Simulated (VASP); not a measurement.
Crystal: NdS.

```
Nd S
1.0
     1.44807    0.83604    4.62025
    -1.44807    0.83604    4.62025
     0.00000   -1.67209    4.62025
Nd S
1 1
Direct
  0.50000 0.50000 0.50000
  0.00000 0.00000 0.00000
```

The cell comes from a database or a generator and needn't be the stable form of this composition.

Base run:

```yaml
Program: VASP 6.6.1
Functional: PBE
Potentials_or_basis: VASP PAW PBE potentials, release 64 (Nd, S)
Cutoff: 520 eV
k_mesh: 8 × 8 × 8
Occupations: gaussian, width 0.05 eV
Spin: collinear spin, random start
Starting_moments: "[-2.68, 0.0] μB"
Hubbard_terms: Nd f U = 2 eV
```

Its results: band gap on the k mesh none (metal or under the smearing width); pressure 30.5 GPa.

Question: The run is repeated on the same cell with these changes: spin from collinear spin, random start to no spin polarisation; further incar settings from ALGO = Normal; EDIFF = 1e-06; NBANDS = 21 to ALGO = Normal; EDIFF = 1e-06; NBANDS = 17. What comes out?

Answer: Band gap on the k mesh none (metal or under the smearing width); pressure 21.5 GPa.

Caveats: the magnetic or orbital state may not be the lowest (some runs); the pressure on the cell as given is tens of GPa (some runs); spin-orbit coupling is left out, which moves the levels of the heavy elements (some runs); U without spin polarisation on a metal has little footing (some runs).

Not every run made on this cell is shown here.

Cost: of two timed runs behind this (PBE+U single point; inputs of 2 atoms), the shorter took 2.1 min of wall time and the longer 4.8 min, on one MPI rank of AMD EPYC 9R45 (Zen 5). Launch command: `mpirun -np 1 vasp_std > vasp.out`. The hosts were shared with other jobs, which can slow a run.
